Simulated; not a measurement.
The elements of this relaxed trial crystal are hidden behind letters.

```
lattice vectors (Å)
   6.3595    0.0000    0.0000
  -3.1798    5.5075    0.0000
   0.0000    0.0000    4.5121
fractional positions
X 0.6667 0.3333 0.4382
X 0.3333 0.6667 0.4382
X 0.6746 0.0000 0.9388
X 0.3254 0.3254 0.9388
X 0.0000 0.6746 0.9388
Z 0.0000 0.0000 0.4460
Q 0.0000 0.0000 0.9301
Q 0.6667 0.3333 0.9366
Q 0.3333 0.6667 0.9366
Q 0.6783 0.0000 0.4360
Q 0.3217 0.3217 0.4360
Q 0.0000 0.6783 0.4360
```

Computed with DFT PBE, scalar-relativistic, plane waves, PAW. Cutoff 420 eV, Γ-centred 6×6×6 mesh (12-atom cell), Gaussian smearing of 0.02 eV, no spin polarisation.

```
Space group                               : P31m (No. 157)
Conventional cell                         : a = 6.360 Å, c = 4.512 Å
Volume per atom                           : 13.17 Å³
Density                                   : 3.98 g/cm³
Energy over the elements                  : −1.503 eV/atom
Gap on the 6×6×6 mesh of the 12-atom cell : 0.86 eV
```

Energies are uncorrected and count from the elements' standard states at the same level.

Task: X is a d-block element of period 4, Z is a p-block element of period 4 and Q is a p-block element of period 2. Which elements are they?

Result: X = Sc, Z = Ga, Q = N, so the formula is Sc5GaN6. Density times volume gives a mean mass of 3.98 × 13.17/1.6605 = 31.6 u per atom, and this set has 31.5 u. Around Sc on a site of symmetry 3 lie 5 N at 2.16–2.26 Å and 6 Sc at 3.11–3.12 Å; Ga is surrounded by 3 N at 2.05 Å, 1 N at 2.18 Å, 1 N at 2.33 Å and 6 Sc at 3.04–3.09 Å; N on a site of symmetry 3m is surrounded by 3 Sc at 2.07 Å, 1 Ga at 2.18 Å and 1 Ga at 2.33 Å; 3 more sites not described. Other sets within the hints have nearly the same mass, so mass alone doesn't settle it; this one was computed.

Kohn–Sham gaps at this level usually fall short of measured ones. A structure relaxed within its symmetry needn't be a true minimum. Another cell of Sc5GaN6 relaxed alike, in P4/mmm, lies 50 meV/atom lower, so this cell isn't the stable form at this level.

Wall-clock times with 12 atoms in the input, where recorded: PBE single point, 17 s; PBE cell relaxation (3 runs), 2.3 to 7.1 min each. They ran on one thread of Intel Xeon at 2.5 GHz (Skylake/Cascade Lake). Launch command: `dft run input.yaml --threads 1 --pin off --max-ram 2560MiB --backend cpu --events-out ev --progress --plain --runs-dir out`. Each time covers all that its run computed. The hosts were shared, so the times are rough. The program was a development build.
